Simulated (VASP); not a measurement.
Runs of VASP 6.6.1 on MgCl2. The cell holds a slab with vacuum, 3 atoms: a = 3.516 Å, b = 3.516 Å, c = 32.000 Å, α = 90.00°, β = 90.00°, γ = 120.00°. The cell was built by a generator and needn't be a form met in nature.

```csv
task,cell,k mesh,smearing,gap on the mesh (eV),largest force (eV/Å)
single point,"P-6m2, 114.18 Å³/atom",9 × 9 × 1,gaussian 0.02 eV,(a),0.02
single point,"P-6m2, 91.16 Å³/atom",6 × 6 × 1,gaussian 0.1 eV,4.88,1.71
relaxation of the atoms,"atoms relaxed from: strain along x +0.020, atoms relaxed",9 × 9 × 1,gaussian 0.02 eV,4.79,0.01
single point,"strain along x +0.020, atoms relaxed",9 × 9 × 1,gaussian 0.02 eV,4.79,0.02
```

Alike in all rows: level PBE+D3(BJ); potentials or basis VASP PAW PBE potentials, release 64 (Mg, Cl); no spin polarisation; cutoff (eV) 520.

Problem. Estimate the missing entries.

Solution. (a) 4.89.

A k mesh can miss the band edges.

Wall-clock times with 3 atoms in the input: PBE+D3(BJ) single point (3 runs), 26 s to 2.3 min each; PBE+D3(BJ) relaxation, 3.6 min. They ran on one MPI rank of Intel Xeon 6975P-C (Granite Rapids). Each time covers all that its run computed. The hosts were shared with other jobs.
